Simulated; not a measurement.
# ZrHF3 (R3m) at 2 levels of theory

One geometry, relaxed with PBE; plane waves with PAW potentials, scalar-relativistic. No spin polarisation. Gaps are the least over mesh and band path; pressure is positive in compression, and isn't given for hybrids.

Space group R3m:H (No. 160). a = 6.322 Å, b = 6.322 Å, c = 5.824 Å, α = 90.00°, β = 90.00°, γ = 120.00°
| atom | site | symmetry | x | y | z |
| --- | --- | --- | --- | --- | --- |
| Zr | 3a | 3m | 0.0000 | 0.0000 | 0.6128 |
| H | 3a | 3m | 0.0000 | 0.0000 | 0.9280 |
| F | 9b | .m | 0.1500 | 0.8500 | 0.3727 |

```csv
level,cutoff (eV),k mesh,gap (eV),pressure (GPa)
PBE,420,6×6×6,3.07,0.0
```

Q: What comes out on the same cell with HSE06?

A:
```tsv
level	cutoff (eV)	k mesh	gap (eV)	pressure (GPa)
HSE06	420	6×6×6	4.66	-
```

It was reached by relaxing an invented guess, and it needn't be the stable form of this composition.

Cost: 3 of the runs behind this (inputs of 5 atoms) took 1.8 to 31 min of wall time each, on one thread of Intel Xeon at 2.5 GHz (Skylake/Cascade Lake). The hosts were shared, so the times are rough. The program was a development build.
